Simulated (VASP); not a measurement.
# SrTe in VASP: one cell, several levels of theory, part 2 of 2

VASP 6.6.1, plane waves, PAW. Earlier steps stand in the parts before.

## (3) r2SCAN

INCAR reads:

```
ENCUT = 520.000000
SIGMA = 0.010000
EDIFF = 1.00e-07
ALGO = Normal
METAGGA = R2SCAN
PREC = Accurate
IBRION = -1
ISIF = 2
ISMEAR = 0
NBANDS = 15
NELM = 120
NSW = 0
LASPH = .TRUE.
LCHARG = .FALSE.
LWAVE = .FALSE.
LREAL = .FALSE.
```

KPOINTS reads:

```
KPOINTS created by Atomic Simulation Environment
0
Gamma
6 6 6
0 0 0
```

KPOINTS_OPT reads:

```
special points
7
Reciprocal
0.0000000000 0.0000000000 0.0000000000 1
0.5000000000 0.0000000000 0.5000000000 1
0.6250000000 0.2500000000 0.6250000000 1
0.3750000000 0.3750000000 0.7500000000 1
0.5000000000 0.5000000000 0.5000000000 1
0.5000000000 0.2500000000 0.7500000000 1
0.0000000000 0.5000000000 0.5000000000 1
```

POSCAR reads:

```
Sr Te
 1.0000000000000000
    -0.1117586069000000    3.2409995994999998    3.2409995994999998
     3.2409995994999998   -0.1117586069000000    3.2409995994999998
     3.2409995994999998    3.2409995994999998   -0.1117586069000000
 Sr  Te
   1   1
Cartesian
  0.0000000000000000  0.0000000000000000  0.0000000000000000
  3.1851202960500000  3.1851202960500000  3.1851202960500000
```

Started as:

```bash
mpirun -np 1 vasp_std
```

Standard output, without the iteration lines:

```text
POSCAR found type information on POSCAR SrTe
 POSCAR found :  2 types and       2 ions
 -----------------------------------------------------------------------------
|                                                                             |
|                                                                             |
|     You enforced a specific xc type in the INCAR file but a different       |
|     I HOPE YOU KNOW WHAT YOU ARE DOING!                                     |
|                                                                             |
 -----------------------------------------------------------------------------

 LDA part: xc-table for (None), standard interpolation
 POSCAR, INCAR and KPOINTS ok, starting setup
 FFT: planning ... GRIDC
 FFT: planning ... GRID_SOFT
 FFT: planning ... GRID
 WAVECAR not read
 entering main loop
 Start KPOINTS_OPT (optional k-point list driver)
k-point batch [1-7\7]
```

OSZICAR:

```text
N       E                     dE             d eps       ncg     rms          rms(c)
DAV:   1     0.245535414441E+02    0.24554E+02   -0.69916E+03   960   0.955E+02
DAV:   2    -0.447354107538E+02   -0.69289E+02   -0.63925E+02  1296   0.178E+02
DAV:   3    -0.485956380836E+02   -0.38602E+01   -0.38249E+01  1544   0.351E+01
DAV:   4    -0.486782207241E+02   -0.82583E-01   -0.82560E-01  1221   0.523E+00
DAV:   5    -0.486798699865E+02   -0.16493E-02   -0.16492E-02  1432   0.654E-01    0.142E+01
DAV:   6    -0.445562385260E+02    0.41236E+01   -0.19920E+00  1385   0.715E+00    0.823E+00
DAV:   7    -0.445508477320E+02    0.53908E-02   -0.24683E-01  1191   0.360E+00    0.261E+00
DAV:   8    -0.445607564174E+02   -0.99087E-02   -0.32199E-02  1256   0.131E+00    0.945E-01
DAV:   9    -0.445593458756E+02    0.14105E-02   -0.32223E-03  1093   0.333E-01    0.293E-01
DAV:  10    -0.445592112508E+02    0.13462E-03   -0.12598E-03  1226   0.184E-01    0.833E-02
DAV:  11    -0.445592741503E+02   -0.62900E-04   -0.14596E-04  1065   0.784E-02    0.375E-02
DAV:  12    -0.445592725054E+02    0.16449E-05   -0.11772E-05  1466   0.219E-02    0.227E-02
DAV:  13    -0.445592734508E+02   -0.94540E-06   -0.26639E-06  1058   0.128E-02    0.791E-03
DAV:  14    -0.445592732158E+02    0.23498E-06   -0.44946E-07  1191   0.506E-03    0.326E-03
DAV:  15    -0.445592731255E+02    0.90336E-07   -0.17482E-08   781   0.800E-04
   1 F= -.44559273E+02 E0= -.44559273E+02  d E =-.303457-145
       N       E                     dE             ncg
DAV:   1     0.343058792542E+03   -0.34014E+04      210
DAV:   2    -0.171880636738E+03   -0.51494E+03      294
DAV:   3    -0.196957026382E+03   -0.25076E+02      315
DAV:   4    -0.197718251366E+03   -0.76122E+00      277
DAV:   5    -0.197724155007E+03   -0.59036E-02      282
DAV:   6    -0.197724302741E+03   -0.14773E-03      261
DAV:   7    -0.197724304912E+03   -0.21707E-05      312
DAV:   8    -0.197724304948E+03   -0.36401E-07      212
```

From OUTCAR:

```text
k-points           NKPTS =     32   k-points in BZ     NKDIM =     32   number of bands    NBANDS=     15

   NELECT =      16.0000    total number of electrons

   dimension x,y,z NGX =    36 NGY =   36 NGZ =   36
   dimension x,y,z NGXF=    72 NGYF=   72 NGZF=   72

  energy-cutoff  :      520.00
  volume of cell :       71.61
      direct lattice vectors                 reciprocal lattice vectors
    -0.111758607  3.240999599  3.240999599    -0.146514613  0.151747277  0.151747277
     3.240999599 -0.111758607  3.240999599     0.151747277 -0.146514613  0.151747277
     3.240999599  3.240999599 -0.111758607     0.151747277  0.151747277 -0.146514613

 k-points in reciprocal lattice and weights: KPOINTS created by Atomic Simulation Env
   0.00000000  0.00000000  0.00000000       0.005
   0.16666667 -0.00000000 -0.00000000       0.028
   0.33333333  0.00000000  0.00000000       0.028
   0.50000000 -0.00000000 -0.00000000       0.014
   0.16666667  0.16666667 -0.00000000       0.028
   0.33333333  0.16666667 -0.00000000       0.056
   0.50000000  0.16666667  0.00000000       0.056
  -0.33333333  0.16666667 -0.00000000       0.056
[... 24 more k-points ...]

 E-fermi :   3.2141

 k-point     1 :       0.0000    0.0000    0.0000
  band No.  band energies     occupation
      1     -32.9578      2.00000
      2     -14.3415      2.00000
      3     -14.3330      2.00000
      4     -14.3330      2.00000
      5      -7.5076      2.00000
      6       2.7893      2.00000
      7       2.7893      2.00000
      8       3.0340      2.00000
      9       6.4110      0.00000
     10       6.4110      0.00000
     11       6.4759      0.00000
     12       6.9997      0.00000
     13       7.2950      0.00000
     14       7.2950      0.00000
     15      11.0164      0.00000

 k-point     2 :       0.1667   -0.0000   -0.0000
  band No.  band energies     occupation
      1     -32.9566      2.00000
      2     -14.3728      2.00000
      3     -14.3418      2.00000
      4     -14.3332      2.00000
      5      -7.3431      2.00000
      6       1.7987      2.00000
      7       2.4193      2.00000
      8       2.6373      2.00000
      9       6.5124      0.00000
     10       6.8006      0.00000
     11       7.1273      0.00000
     12       7.8504      0.00000
     13       8.0169      0.00000
     14       8.1030      0.00000
     15      11.8437      0.00000

 k-point     3 :       0.3333    0.0000    0.0000
  band No.  band energies     occupation
      1     -32.9540      2.00000
      2     -14.4465      2.00000
      3     -14.3457      2.00000
      4     -14.3337      2.00000
      5      -6.9868      2.00000
      6       0.4538      2.00000
      7       1.8688      2.00000
      8       2.0899      2.00000
      9       6.8418      0.00000
     10       7.7228      0.00000
     11       8.0162      0.00000
     12       9.2464      0.00000
     13       9.6317      0.00000
     14       9.7657      0.00000
     15      11.8335      0.00000

 k-point     4 :       0.5000   -0.0000   -0.0000
  band No.  band energies     occupation
      1     -32.9528      2.00000
      2     -14.4822      2.00000
      3     -14.3475      2.00000
      4     -14.3339      2.00000
      5      -6.7905      2.00000
      6      -0.0971      2.00000
      7       1.6466      2.00000
      8       1.8707      2.00000
      9       7.3366      0.00000
     10       8.4821      0.00000
     11       8.5952      0.00000
     12       9.1238      0.00000
     13      10.0459      0.00000
     14      10.4459      0.00000
     15      11.4031      0.00000

 k-point     5 :       0.1667    0.1667   -0.0000
  band No.  band energies     occupation
      1     -32.9560      2.00000
      2     -14.3712      2.00000
      3     -14.3458      2.00000
      4     -14.3434      2.00000
      5      -7.3068      2.00000
      6       1.5662      2.00000
      7       2.4601      2.00000
      8       2.6548      2.00000
      9       5.9538      0.00000
     10       7.1659      0.00000
     11       7.3782      0.00000
     12       7.5360      0.00000
     13       7.6846      0.00000
     14       9.4481      0.00000
     15      12.2107      0.00000

 k-point     6 :       0.3333    0.1667   -0.0000
  band No.  band energies     occupation
      1     -32.9538      2.00000
      2     -14.4220      2.00000
      3     -14.3552      2.00000
      4     -14.3444      2.00000
      5      -7.0640      2.00000
      6       0.7589      2.00000
      7       1.9217      2.00000
      8       2.2800      2.00000
      9       6.0585      0.00000
     10       7.7751      0.00000
     11       8.0914      0.00000
     12       8.5860      0.00000
     13       8.8879      0.00000
     14      10.3485      0.00000
     15      11.9083      0.00000

 k-point     7 :       0.5000    0.1667    0.0000
  band No.  band energies     occupation
      1     -32.9522      2.00000
      2     -14.4620      2.00000
      3     -14.3610      2.00000
      4     -14.3464      2.00000
      5      -6.8435      2.00000
      6       0.2136      2.00000
      7       1.5182      2.00000
      8       1.9148      2.00000
      9       6.8487      0.00000
     10       8.4209      0.00000
     11       8.8060      0.00000
     12       9.2487      0.00000
     13       9.6206      0.00000
     14      10.1466      0.00000
     15      11.3578      0.00000

 k-point     8 :      -0.3333    0.1667   -0.0000
  band No.  band energies     occupation
      1     -32.9528      2.00000
      2     -14.4488      2.00000
      3     -14.3674      2.00000
      4     -14.3415      2.00000
      5      -6.8839      2.00000
      6       0.3209      2.00000
      7       1.6159      2.00000
      8       1.8665      2.00000
      9       7.3828      0.00000
     10       8.0108      0.00000
     11       8.3533      0.00000
     12       8.8714      0.00000
     13       9.1629      0.00000
     14      11.3722      0.00000
     15      11.5257      0.00000

[... the tables of k-points 9 to 32 left out ...]

  Total        0.9328133      0.9328133      0.9328133      0.2268839      0.2268839      0.2268839
  in kB       20.8710848     20.8710848     20.8710848      5.0763773      5.0763773      5.0763773
  external PRESSURE =      20.8710848 kB  Pullay stress =       0.0000000 kB

 POSITION                                       TOTAL-FORCE (eV/Angst)
 -----------------------------------------------------------------------------------
      0.00000      0.00000      0.00000         0.000000      0.000000     -0.000000
      3.18512      3.18512      3.18512        -0.000000      0.000000      0.000000
 -----------------------------------------------------------------------------------
    total drift:                                0.000000      0.000000      0.000000

  FREE ENERGIE OF THE ION-ELECTRON SYSTEM (eV)
  ---------------------------------------------------
  free  energy   TOTEN  =       -44.5592731255 eV

  energy  without entropy=      -44.5592731255  energy(sigma->0) =      -44.55927313
```

Hardware: 1 MPI rank of Intel Xeon 6975P-C, shared host.

The levels at the points of KPOINTS_OPT are read from vasprun.xml.

Near the gap, in eV above the top of the last filled band v; c is the band after it:

```
point    v−1      v     c   c+1
    Γ  -0.24   0.00  3.38  3.38
    X  -1.07  -0.83  1.83  4.52
    U  -1.94  -1.30  3.06  5.52
    K  -1.94  -1.30  3.06  5.52
    L  -1.51  -1.51  4.11  5.70
    W  -1.78  -1.72  4.20  4.23
```

r2SCAN gives an indirect gap of 1.83 eV, from Γ to X; the least direct gap is 2.66 eV. The pressure is 2.09 GPa; the forces vanish within 0.01 eV/Å.

## (4) What came out

This closing draws on all 2 parts.

```
 level  gap (eV)  pressure (GPa)  unnamed: gap (eV)  unnamed: pressure (GPa)
   PBE      1.44            2.17              1.47                    2.06
r2SCAN      1.83            2.09              1.86                    1.98
```

The gap runs from 1.44 eV (PBE) to 1.83 eV (r2SCAN). Spin-orbit coupling is left out, though the cell holds Te (Z = 52); in an element this heavy it can shift bands and gaps by tenths of an eV. The two programs agree on the gap within 0.04 eV, far less than the spread between functionals. Each program uses its own PAW datasets and cutoff. VASP's cell holds 16 valence electrons and the unnamed code's 26.

Wall times with 2 atoms in the input: PBE single point, 17 s; r2SCAN single point, 62 s. They ran on one MPI rank of Intel Xeon 6975P-C. The times give a sense of scale, and aren't a controlled comparison. The machines were shared with other jobs.
